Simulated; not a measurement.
All numbers below come from DFT PBE, scalar-relativistic, plane waves, PAW. Settings: cutoff 420 eV, Γ-centred meshes spaced at most about 0.3 Å⁻¹, and about 0.25 Å⁻¹ or finer for metals (2π included), Gaussian smearing. No spin polarisation.

Temperature and zero-point effects are left out.

Two forms of Sr₃CuH₂ were relaxed alike.

1.

```xyz
6
Lattice="7.2891 0.0000 0.0000 -3.6446 6.3126 0.0000 0.0000 0.0000 4.5824" Properties=species:S:1:pos:R:3 pbc="T T T"
Sr    2.3416    0.0000    0.0000
Sr   -1.1708    2.0279    0.0000
Sr    2.4738    4.2847    0.0000
Cu    0.0000    0.0000    2.2912
H     0.0000    0.0000    3.7995
H     0.0000    0.0000    0.7828
```

2.

```xyz
6
Lattice="7.0501 0.0000 0.0000 -3.5251 6.1056 0.0000 0.0000 0.0000 3.5709" Properties=species:S:1:pos:R:3 pbc="T T T"
Sr    3.5251    0.0000    0.0000
Sr   -1.7625    3.0528    0.0000
Sr    1.7625    3.0528    0.0000
Cu    0.0000    0.0000    0.0000
H     0.0000    4.0704    1.7854
H     3.5251    2.0352    1.7854
```

Question: Which is lower in energy, and by how much?

Answer: Cell 1 is lower, by 127 meV/atom. Cell 1 has space group P-62m (No. 189), 35.1 Å³/atom and no gap on its mesh; cell 2 has space group P6/mmm (No. 191), 25.6 Å³/atom and no gap. Counting H atoms around Cu and Sr (those within 1.25 times the shortest such distance or 1.15 times the sum of covalent radii; the shortest distance is added where it is long for a bond), cell 1 has Sr 2, Cu 2 and cell 2 has Sr 4, Cu 12 from 4.4 Å. The lower one is the more open, so pressure narrows the difference. Both come from invented guesses.

With hydrogen, zero-point motion can shift such differences by 10 meV/atom or more. Cells relaxed within their symmetry can be saddle points.
